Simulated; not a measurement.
## RhSe2 under changes of volume

One of the cells (19.704 Å³/atom); the others are scaled copies at fixed shape and fractional positions:

```
Rh Se
1.0
     0.00000    3.09182    3.09182
     3.09182    0.00000    3.09182
     3.09182    3.09182    0.00000
Rh Se
1 2
Cartesian
  0.0000 0.0000 0.0000
  1.5459 1.5459 1.5459
  4.6377 4.6377 4.6377
```

The cell comes from a database or a generator and needn't be the stable form of this composition.

```yaml
Program: an electronic-structure code
Functional: PBE
Potentials_or_basis: built-in PAW
Cutoff: "420 eV (not typed: the program's choice for these potentials)"
k_mesh: 8 × 8 × 8
Occupations: fermi-dirac, width 0.05 eV
Spin: no spin polarisation
```

```csv
volume (Å³/atom),energy over the lowest point (meV/atom),pressure (GPa)
18.522,9.93,4.9
18.916,1.69,2.0
19.310,0.00,-0.5
19.704,4.10,-2.7
20.098,13.33,-4.7
20.492,?,?
20.886,44.86,-7.9
```

**Question.** What does the run at 20.492 Å³/atom give?

**Answer.** Energy over the lowest point 27.09 meV/atom; pressure -6.4 GPa.

Worked out: A Birch-Murnaghan fit of order 3 (a polynomial in V^(-2/3)) to the other rows has its minimum at 19.22 Å³/atom with B0 = V·E''(V) = 118 GPa and B' = 5.0. It gives 27.09 meV/atom at 20.492 Å³/atom, against the run's 27.09, and -dE/dV = -6.4 GPa, against -6.4.

Energies are extrapolated to zero smearing.

Cost: 7 timed runs behind this (PBE single point; inputs of 3 atoms) took 1.3 to 2.1 s of wall time each (median 1.5 s), on 2 threads of Arm Neoverse V2. Launch command: `dft run input.yaml --threads 2 --pin off --max-ram 5120MiB --backend cpu --events-out ev --progress --plain --runs-dir out`. The hosts were shared, and the program was a development build.
